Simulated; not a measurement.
Put GaCoC6N6 in Fm-3m (No. 225): Ga on 4b; Co on 4a; C on 24e; N on 24e. Recipe of this trial structure of GaCoC6N6: cyanide-bridged rock-salt net of two metals, 0 guest cations a cell.

Level of theory: DFT PBE, scalar-relativistic, plane waves, PAW. Cutoff 420 eV, Γ-centred mesh, Gaussian smearing, no spin polarisation.

Energies over the elements count from the elements' standard structures at the same level (N₂ as a molecule), with no fitted energy shifts.

Question: Give the relaxed lattice parameters and positions.

Answer:

Space group Fm-3m (No. 225). a = 10.136 Å, b = 10.136 Å, c = 10.136 Å, α = 90.00°, β = 90.00°, γ = 90.00°
| atom | site | symmetry | x | y | z |
| --- | --- | --- | --- | --- | --- |
| Ga | 4b | m-3m | 0.5000 | 0.0000 | 0.0000 |
| Co | 4a | m-3m | 0.0000 | 0.0000 | 0.0000 |
| C | 24e | 4m.m | 0.1846 | 0.0000 | 0.0000 |
| N | 24e | 4m.m | 0.2993 | 0.0000 | 0.0000 |

Ga is surrounded by 6 N at 2.03 Å; Co has 6 C at 1.87 Å; C is surrounded by 1 N at 1.16 Å and 1 Co at 1.87 Å; N is surrounded by 1 C at 1.16 Å and 1 Ga at 2.03 Å. Another local minimum with the same sites may exist.

Question: Where does its energy lie, and is it a metal?

Answer: The energy over the elements is +0.235 eV/atom. The gap on the 4×4×4 mesh of the 14-atom cell is 4.09 eV. It can't be a ground state, since the elements alone are lower.

The last run used Gaussian smearing of 0.02 eV. Kohn–Sham gaps at this level usually fall short of measured ones. The reference form of C is held partly by dispersion forces, which this level lacks. Trial moments died out on the coarse mesh, so the last step has no spin; another magnetic start might hold. Symmetry constrained the relaxation, so the result can be a saddle point.

Wall time of the runs with 14 atoms in the input, where recorded: PBE single point, 23 s; PBE cell relaxation (2 runs), 32 to 67 s each. They ran on one thread of Intel Xeon at 2.8 GHz (Skylake/Cascade Lake). Launch command: `dft run input.yaml --threads 1 --pin off --max-ram 2560MiB --backend cpu --events-out ev --progress --plain --runs-dir out`. The times give a sense of scale, and aren't a controlled comparison. The hosts were shared, so the times are rough. The program was a development build.
